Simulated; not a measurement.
**Fe, diamond: geometry optimisation**

Level of theory: DFT, PBE, plane waves (420 eV) with PAW, scalar-relativistic.

k-point mesh 11×11×11, Fermi-Dirac smearing 0.1 eV, no spin polarisation. Cell and atoms relax.

Starting structure:

```
Fe
1.0
     0.00000    2.51451    2.51451
     2.51451    0.00000    2.51451
     2.51451    2.51451    0.00000
Fe
2
Direct
  0.12500 0.12500 0.12500
  0.87500 0.87500 0.87500
```

Task: The pressure at the start is -11.6 GPa. By how much does the volume change?

Result: From 15.90 to 14.49 Å³ per atom, -8.9 %. The final cell has a = 4.876 Å.

Task: How much energy does the relaxation gain?

Result: 55.7 meV per atom.

Spin polarisation is off here; a magnetic state may lie lower.

The PBE relaxation behind this (2 atoms in its input) took 14 s (wall time) on one thread of Intel Xeon Platinum 8259CL (Skylake/Cascade Lake). The host was shared, so the time is rough. The program was a development build.
